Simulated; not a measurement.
# Band gap of InGaP2 (quasi-random alloy, started on the GaP lattice) (Cm) from density functionals to GW

Aim: the gap of InGaP2 (quasi-random alloy, started on the GaP lattice) (Cm) at several levels of theory on one structure, with the time that each takes.

Main program and level: unnamed code; density functionals, hybrids and G0W0, plane waves, PAW.

## (1) The starting structure

The structure is monoclinic, space group Cm (No. 8). The conventional cell has a = 11.226 Å, b = 15.845 Å, c = 9.700 Å, α = 90.00°, β = 125.25°, γ = 90.00°. Ga has 4 P at 2.35 to 2.37 Å nearest. In has 4 P at 2.49 to 2.52 Å nearest. Nearest to Ga lie 4 P at 2.34 to 2.38 Å. Nearest to In lie 4 P at 2.49 to 2.52 Å. Ga has 4 P at 2.33 to 2.38 Å nearest. Nearest to In lie 4 P at 2.50 to 2.53 Å. It derives from GaP. Farther neighbours are not listed.

The structure was relaxed with LDA. The runs that relaxed it are not among those shown. The default PAW set here is soft_2. Its files were made with PBE.

## (2) LDA on the 4×4×4 mesh

Levels along a band path and on the mesh show where this functional puts the band edges.

This step: DFT, LDA, plane waves, PAW.

File input.yaml:

```yaml
crystal:
  lattice:
    - [-5.6130549752, 5.5981822514, -5.6056182836]
    - [5.6204910074, 5.6047403654, 5.6047403654]
    - [5.605618943, -5.5973043332, -5.5973043332]
  atoms:
    - { symbol: Ga, position: [-0.0054710666, 0.0050227877, 8.50269e-05] }
    - { symbol: In, position: [0.2458043675, 0.4952552185, 0.2501953348] }
    - { symbol: Ga, position: [0.5092778129, 0.0043551591, 0.5033087582] }
    - { symbol: In, position: [0.75, 0.4966655556, 0.7459169999] }
    - { symbol: Ga, position: [0.75, 0.2420180481, -0.0008851721] }
    - { symbol: In, position: [0.0006639324, 0.7506134786, 0.2506265471] }
    - { symbol: In, position: [0.2471090947, 0.2511115856, 0.4965537727] }
    - { symbol: Ga, position: [0.5054710666, 0.7604938542, 0.7555560934] }
    - { symbol: In, position: [0.4993360676, 0.4999495462, -3.73853e-05] }
    - { symbol: Ga, position: [0.75, 0.008398524, 0.2486233767] }
    - { symbol: Ga, position: [-0.0029545355, 0.4915567649, 0.4965528288] }
    - { symbol: In, position: [0.2541956325, -0.000549149, 0.7543909672] }
    - { symbol: In, position: [0.2528909053, 0.7540024909, -0.000555322] }
    - { symbol: Ga, position: [0.5029545355, 0.2445113004, 0.2495073643] }
    - { symbol: In, position: [0.75, 0.75398478, 0.5036522801] }
    - { symbol: Ga, position: [-0.0092778129, 0.2450773462, 0.7440309453] }
    - { symbol: P, position: [-0.0135417499, 0.2398138465, -0.0137373304] }
    - { symbol: P, position: [0.267091908, 0.763310225, 0.2642839554] }
    - { symbol: P, position: [0.4978851478, 0.2363452156, 0.4870373358] }
    - { symbol: P, position: [0.75, 0.7608414975, 0.7633076063] }
    - { symbol: P, position: [0.75, 0.4816554363, -0.0023003626] }
    - { symbol: P, position: [-0.0152269076, 0.0009812383, 0.2374682674] }
    - { symbol: P, position: [0.254044227, 0.517224154, 0.5175332384] }
    - { symbol: P, position: [0.5135417499, 0.0033555964, 0.7498044195] }
    - { symbol: P, position: [0.5152269076, 0.7662081459, 0.0026951749] }
    - { symbol: P, position: [0.75, 0.2494365846, 0.2467203998] }
    - { symbol: P, position: [-0.0001721603, 0.7352307995, 0.5030468265] }
    - { symbol: P, position: [0.232908092, 0.246218317, 0.7471920473] }
    - { symbol: P, position: [0.245955773, 0.0131799271, 0.0134890115] }
    - { symbol: P, position: [0.5001721603, 0.4854029597, 0.2532189867] }
    - { symbol: P, position: [0.75, 0.0098686977, 0.4935658198] }
    - { symbol: P, position: [0.0021148522, 0.4884600678, 0.739152188] }
kpoints:
  mp_grid: { grid: [4, 4, 4] }
  band_path:
    path:
      - [[0.0, 0.0, 0.0], [0.5, 0.0, 0.0]]
      - [[0.0, 0.5, 0.0], [0.0, 0.0, 0.0], [0.0, 0.0, 0.5]]
      - [[0.5, 0.5, 0.5], [0.0, 0.0, 0.0]]
    npoints: 10
hamiltonian:
  xc: lda
scf:
  occupations: { method: fermi_dirac, width: 0.02 }
  n_extra_bands: 14
output:
  eigenvalues: true
  write_density: true
  write_potential: true
  elf: true
  volumetric_format: npy
```

Started as:

```
> dft run input.yaml --threads 3 --pin off --max-ram 92160MiB --backend cuda --events-out ev --progress --plain --runs-dir out --devices 1 --max-vram 13GiB  # rebuilt from the run's record
```

Numbers of over 12 decimals in the logs are rounded to 6 here.

The program printed:

```text
scf.n_extra_bands = 14 over 144 filled bands (N_el = 288.0): the run solves 158 bands
GPUs: using 1 of 1 available (devices: 1).
Engine: dft, x86_64-unknown-linux-gnu
Pseudopotentials: kind: paw
Pseudopotential: Ga, paw, valence charge 13, recommended cutoff 420 eV (normal), Ga.paw
Pseudopotential: In, paw, valence charge 13, recommended cutoff 420 eV (normal), In.paw
Pseudopotential: P, paw, valence charge 5, recommended cutoff 420 eV (normal), P.paw
Functional definition: SPW92
  exchange = slater_x
  correlation = pw_c
device memory: the entry about to start is reckoned to put 9.7 GiB on a device that reports 19.2 GiB free (of which the cap on the GPU budget leaves the run 13.0 GiB)
GPU FFT provider: cuFFT
GPU libraries: cuBLAS 13.8.2, cuFFT 12.4.0, cuSOLVER 12.3.4
Crystal: 32 atoms, lattice volume = 704.469 Å³
Basis set: ecut = 420 eV, 13811 PW (Γ)
Bands: 158, of which v1, the nominal top of the filled ones, is band 144 counted from 1 (143 counted from 0)
Symmetry: 2 space group operations
Space group: Cm (ITA 8), of the structure as read, at distance tolerance 8.9e-5 Å
k-points: 24 of 64 (time reversal used)
Non-local potential: Ga, projectors of the file, l = 0: 2, l = 1: 2, l = 2: 3, l = 3: 1
Non-local potential: In, projectors of the file, l = 0: 2, l = 1: 2, l = 2: 2, l = 3: 2
Non-local potential: P, projectors of the file, l = 0: 2, l = 1: 2, l = 2: 2
PAW form: soft (Blöchl's): semilocal exchange-correlation on the pseudo side does not see the compensation charge
PAW frozen core: Ga, regenerated for the run's functional, and the local potential with it (the file was generated under x = pbe(κ = 0.804, μ = 0.219515), c = pbe(β = 0.066725))
PAW frozen core: In, regenerated for the run's functional, and the local potential with it (the file was generated under x = pbe(κ = 0.804, μ = 0.219515), c = pbe(β = 0.066725))
PAW frozen core: P, regenerated for the run's functional, and the local potential with it (the file was generated under x = pbe(κ = 0.804, μ = 0.219515), c = pbe(β = 0.066725))
PAW one-centre angular grid: Ga, 590 points (default); XC on 64 Gauss nodes
PAW one-centre angular grid: In, 590 points (default); XC on 64 Gauss nodes
PAW one-centre angular grid: P, 110 points (default); XC on 64 Gauss nodes
Initial density: superposition of atomic densities (neutral atoms: chi_scale 0, normalization atom), corrected by the library's trained network
Initial wavefunctions: pseudopotential atomic-orbital guess
GPU buffer pool allocated for 373248 grid points (all kernels)
GPU transforms: local potential and band sums: pruned to the plane-wave sphere, on 72×72×72
Functional: x = slater, c = lda
SCF iter   1: F=—  HF=-84938.116679 eV  |F-HF|=—  |Δ(HF+E_count)|=         —  Δρ=7.57e-3  dr2=3.79e-1  ethr=1.77e-3  ⟨swp⟩=8.7  Hψ=17920  notcnv=0
preconditioner: auto → Resta (q_TF=auto, 2.350 Å⁻¹)  ε∞=4.5  [insulator: Δε(μ)=0.986 eV  Ē_g=12.691 eV  σ=0.020 eV  W_gap=1.00  n_scr=140 (ndim 8)  ℏωp=23.7 eV  f_vac=0.011  D(μ)=0.00/eV (n_scr^D=0)  ε∞_Penn≈4.5]
SCF iter   2: F=—  HF=-84937.994689 eV  |F-HF|=—  |Δ(HF+E_count)|=   1.22e-1  Δρ=3.56e-3  dr2=8.25e-2  ethr=1.32e-4  ⟨swp⟩=2.1  Hψ=5586  notcnv=0  defer=205
SCF iter   3: F=—  HF=-84937.971960 eV  |F-HF|=—  |Δ(HF+E_count)|=   2.27e-2  Δρ=6.17e-4  dr2=2.50e-3  ethr=2.86e-5  ⟨swp⟩=3.4  Hψ=7615  notcnv=0  defer=205
SCF iter   4: F=—  HF=-84937.972964 eV  |F-HF|=—  |Δ(HF+E_count)|=   1.00e-3  Δρ=3.79e-4  dr2=7.95e-4  ethr=8.69e-7  ⟨swp⟩=2.0  Hψ=7115  notcnv=0  defer=205
SCF iter   5: F=—  HF=-84937.970532 eV  |F-HF|=—  |Δ(HF+E_count)|=   2.43e-3  Δρ=9.00e-5  dr2=8.33e-5  ethr=2.76e-7  ⟨swp⟩=2.0  Hψ=7028  notcnv=0  defer=205
SCF iter   6: F=—  HF=-84937.971475 eV  |F-HF|=—  |Δ(HF+E_count)|=   9.42e-4  Δρ=3.00e-5  dr2=7.05e-6  ethr=2.89e-8  ⟨swp⟩=2.0  Hψ=4501  notcnv=0  defer=205
SCF iter   7: F=—  HF=-84937.971475 eV  |F-HF|=—  |Δ(HF+E_count)|=   5.42e-7  Δρ=7.37e-6  dr2=3.90e-7  ethr=2.45e-9  ⟨swp⟩=3.3  Hψ=8372  notcnv=0  defer=205
SCF iter   8: F=-84937.971475 eV  HF=-84937.971475 eV  |F-HF|=4.10e-8  |Δ(HF+E_count)|=   4.86e-8  Δρ=2.28e-6  dr2=4.04e-8  ethr=3.47e-11  ⟨swp⟩=10.7  Hψ=14363  notcnv=0
SCF 1 converged in 8 iterations: F = -84937.971475 eV  dr2 = 4.04e-8
[...]
device memory: the entry about to start is reckoned to put 7.3 GiB on a device that reports 15.1 GiB free (of which the cap on the GPU budget leaves the run 13.0 GiB)
NSCF: frozen V_eff on 43 k-points
SCF converged after 8 iterations
Free energy (F): -84937.971475 eV
Harris-Foulkes:  -84937.971475 eV  (|F-HF|=4.10e-8)
Internal energy: -84937.971475 eV  (E = F + TS)
E sigma→0 (E₀):  -84937.971475 eV
Fermi energy:    7.735616 eV
--- Per-component energies (eV) ---
  E_band       = -878.933300
  E_kinetic    = 4021.101634
  E_local      = -28750.510787  (includes V_loc(G=0)·N_el)
  E_nonlocal   = 6943.539031
  E_hartree    = 12523.843912
  E_xc         = -3241.657872
  E_vxc        = -2257.284512  (∫ρ·V_xc dr)
  E_paw        = -56075.140915  (= ΣΔE_a)
  E_vpaw       = -5883.460202  (= ΣTr[D̂ρ^β])
  E_aug_tail   = -0.000723  (compensation charges beyond the density's cutoff)
  E_ewald      = -20377.127508
  E_core_change = 17.981754  (= ΣΔE_core)
  E_smearing   = -0.000000  (= −TS)
  E_closure    = -0.000000  (closes the sum)
  Σ components = -84937.971475   (vs F -84937.971475, Δ=0.00e0)
--- Band table (eV; the first three rows and the last of 24) ---
  k-point 0: bands = [... 140 lower, 6.3101, 7.1428, 7.2045, 7.2083, 8.2471, 8.6331, 8.6517, 8.6775, ... 10 higher]
  k-point 1: bands = [... 140 lower, 6.2622, 6.5516, 6.8516, 7.1079, 8.9039, 8.9521, 8.9637, 9.0393, ... 10 higher]
  k-point 2: bands = [... 140 lower, 6.0465, 6.1067, 6.8978, 6.9104, 9.2316, 9.2377, 9.4693, 9.4892, ... 10 higher]
  k-point 23: bands = [... 140 lower, 6.1575, 6.1947, 6.3059, 6.3490, 8.4082, 8.4780, 8.6668, 8.7191, ... 10 higher]
```

The job ended after 15 s (1 × NVIDIA H100 80GB HBM3 (shared by 6 runs) with 3 threads of AMD EPYC 7R13 (Zen 3), shared host; peak memory 2 GiB).

Reading the cycles: dr2 is the Hartree energy of the density residual (eV), the measure of convergence; HF is the Harris–Foulkes estimate of the energy, which meets the free energy F at convergence.

Numbers from this step:

```yaml
filled_bands: 144
gap: 1.039 eV
valence_top_at: Γ
conduction_bottom_at: Γ
least_direct_gap: 1.039 eV
```

Over mesh and path the gap is 1.039 eV, in a supercell, where edges may be folded.

## (3) LDA+SOC on the 4×4×4 mesh

This run has two-component orbitals with spin-orbit coupling.

This step: DFT, LDA with spin-orbit coupling, plane waves, PAW.

input.yaml: that of step 2 with these lines changed.

```diff
@@ -42,6 +42,8 @@
     path:
-      - [[0.0, 0.0, 0.0], [0.5, 0.0, 0.0]]
-      - [[0.0, 0.5, 0.0], [0.0, 0.0, 0.0], [0.0, 0.0, 0.5]]
-      - [[0.5, 0.5, 0.5], [0.0, 0.0, 0.0]]
-    npoints: 10
+      - [0.0, 0.0, 0.0]
+      - [0.5, 0.0, 0.0]
+      - [0.0, 0.5, 0.0]
+      - [0.0, 0.0, 0.5]
+      - [0.5, 0.5, 0.5]
+    npoints: 1
 hamiltonian:
@@ -50,3 +52,6 @@
   occupations: { method: fermi_dirac, width: 0.02 }
-  n_extra_bands: 14
+  n_extra_bands: 28
+magnetization:
+  noncollinear: true
+  spin_orbit: true
 output:
```

The program printed:

```text
[...]
GPUs: using 1 of 1 available (devices: 1).
[...]
non-collinear run that drives no moment, with spin-orbit: no starting moment large enough to seed its density (crystal.atoms[].spin), no starting occupations that ask for one, no magnetisation constraint and no magnetic field, so the semilocal B_xc is pinned to zero
GPU FFT provider: cuFFT
GPU libraries: cuBLAS 13.8.2, cuFFT 12.4.0, cuSOLVER 12.3.4
Crystal: 32 atoms, lattice volume = 704.469 Å³
Basis set: ecut = 420 eV, 13811 PW (Γ)
Bands: 316, of which v1, the nominal top of the filled ones, is band 288 counted from 1 (287 counted from 0)
Symmetry: 2 space group operations + 2 with time reversal
[...]
k-points: 24 of 64 (time reversal used)
Projection manifold: j_resolved (fully-relativistic pseudo-atomic orbitals)
[...]
GPU buffer pool allocated for 373248 grid points (all kernels)
[...]
site 7: m = (+0.0000, +0.0000, +0.0000) μB, |m| = 0.0000 μB  (R = 0.97 Å)
[...]
site 28: m = (+0.0000, +0.0000, +0.0000) μB, |m| = 0.0000 μB  (R = 0.97 Å)
  site 29: m = (+0.0000, +0.0000, +0.0000) μB, |m| = 0.0000 μB  (R = 0.96 Å)
  site 30: m = (+0.0000, +0.0000, +0.0000) μB, |m| = 0.0000 μB  (R = 0.97 Å)
  site 31: m = (+0.0000, +0.0000, +0.0000) μB, |m| = 0.0000 μB  (R = 0.97 Å)
Free energy (F): -84953.381123 eV
[...]
Internal energy: -84953.381123 eV  (E = F + TS)
E sigma→0 (E₀):  -84953.381123 eV
Fermi energy:    7.745447 eV
[...]
--- Band table (eV; the first three rows and the last of 24) ---
  k-point 0: bands = [... 284 lower, 7.2063, 7.2063, 7.2381, 7.2381, 8.2477, 8.2477, 8.6274, 8.6274, ... 24 higher]
  k-point 1: bands = [... 284 lower, 6.8155, 6.8721, 7.1046, 7.1157, 8.8981, 8.9074, 8.9366, 8.9468, ... 24 higher]
  k-point 2: bands = [... 284 lower, 6.8945, 6.8945, 6.9110, 6.9110, 9.2275, 9.2275, 9.2397, 9.2397, ... 24 higher]
  k-point 23: bands = [... 284 lower, 6.3218, 6.3218, 6.3597, 6.3597, 8.4073, 8.4073, 8.4772, 8.4772, ... 24 higher]
[key lines of the parts left out:]
SCF converged after 10 iterations
Magnetization: |M| = 0.0000 μB,  M = (+0.0000, +0.0000, +0.0000) μB
```

The job ended after 32 s (1 × NVIDIA H100 80GB HBM3 (shared by 6 runs) with 3 threads; peak memory 5.1 GiB).

This step gave:

| Item | Value |
| --- | --- |
| gap | 1.010 eV |
| valence top at | Γ |
| conduction bottom at | Γ |
| least direct gap | 1.010 eV |

Over mesh and listed points the gap is 1.010 eV, in a supercell, where edges may be folded. LDA+SOC against LDA: 1.010 − 1.039 = −0.029 eV, with the same mesh, set of files (read in its fully relativistic form for the spin-orbit run) and cutoff, and both edges at the same k points. The spin-orbit run sees mesh and listed points alone, so its gap is an upper bound: the coupling can move an edge off these points, the more so as this crystal has no centre of inversion, and the change over the zone, its sign included where it is small, is not known.

## (4) HSE06 on the 2×2×2 mesh

HSE06 mixes in a quarter of exact exchange at short range.

This step: DFT, HSE06, plane waves, PAW.

input.yaml: that of step 3 with these lines changed.

```diff
@@ -39,3 +39,3 @@
 kpoints:
-  mp_grid: { grid: [4, 4, 4] }
+  mp_grid: { grid: [2, 2, 2] }
   band_path:
@@ -49,9 +49,6 @@
 hamiltonian:
-  xc: lda
+  xc: hse06
 scf:
-  occupations: { method: fermi_dirac, width: 0.02 }
-  n_extra_bands: 28
-magnetization:
-  noncollinear: true
-  spin_orbit: true
+  occupations: { method: fixed }
+  n_extra_bands: 14
 output:
```

The program printed:

```text
[...]
GPUs: using 1 of 1 available (devices: 1).
[...]
davidson cushion auto → on  (no smearing: the cushion is to keep the highest requested band from converging to the state above it; pin scf.eigensolver.cushion to override)
[...]
GPU FFT provider: cuFFT
GPU libraries: cuBLAS 13.8.2, cuFFT 12.4.0, cuSOLVER 12.3.4
Crystal: 32 atoms, lattice volume = 704.469 Å³
Basis set: ecut = 420 eV, 13811 PW (Γ)
[...]
Fermi energy:    7.034251 eV
[...]
--- Band table (eV; the first three rows and the last of 6) ---
  k-point 0: bands = [... 140 lower, 6.0770, 6.9744, 7.0295, 7.0343, 9.1566, 9.2279, 9.2489, 9.2686, ... 10 higher]
  k-point 1: bands = [... 140 lower, 5.8083, 5.8788, 6.7069, 6.7207, 9.9065, 9.9143, 10.2290, 10.2534, ... 10 higher]
  k-point 2: bands = [... 140 lower, 5.8112, 5.8204, 6.6121, 6.8506, 9.7121, 10.1388, 10.3176, 10.3694, ... 10 higher]
  k-point 5: bands = [... 140 lower, 5.9086, 5.9483, 6.0656, 6.1111, 9.1822, 9.2647, 9.4545, 9.5201, ... 10 higher]
[key lines of the parts left out:]
Free energy (F): -87192.015883 eV
```

Wall time 2.2 min (1 × NVIDIA H100 80GB HBM3 (shared by 6 runs) with 3 threads); peak memory 2.5 GiB.

Numbers from this step:

```yaml
gap: 2.122 eV
valence_top_at: Γ
conduction_bottom_at: Γ
least_direct_gap: 2.122 eV
exact_exchange_fraction: 0.25
```

Over mesh and listed points the gap is 2.122 eV, in a supercell, where edges may be folded. HSE06 against LDA: 2.122 − 1.039 = +1.083 eV. The runs also differ in mesh (4×4×4 and 2×2×2), so how much of this comes from the functional alone is not known.

(Part 1 of 2 ends here.)

[Paths, hosts, dates, memory and timing lines, banners, echoed tables and standing remarks are left out of the program output.]

[Logs are printed without paths, hosts, clocks, repeated set-up lines and the standing remarks that a program may print on its own settings, such as how far it seeks lower states.]

[Runs of the session that timed out or met a known fault of the program may be left out.]

[Cells called generated may have been cut or substituted from an entry of the Crystallography Open Database or the Materials Project.]

[Hosts, paths, dates, database ids (printed as entryN), source tags and the programs' standing remarks are cut or masked in the printed files.]

[Where an RPA ε∞ is given, it is that of the G0W0 mesh and is not shown converged in it. Names of k-points follow the symmetry that the program found, which can be lower than the space group named. Band edges on a path are those of the sampled points; other points can move an edge, and change direct to indirect where valleys lie close.]

[Hybrid gaps are those of their k-mesh and are not shown converged in it.]
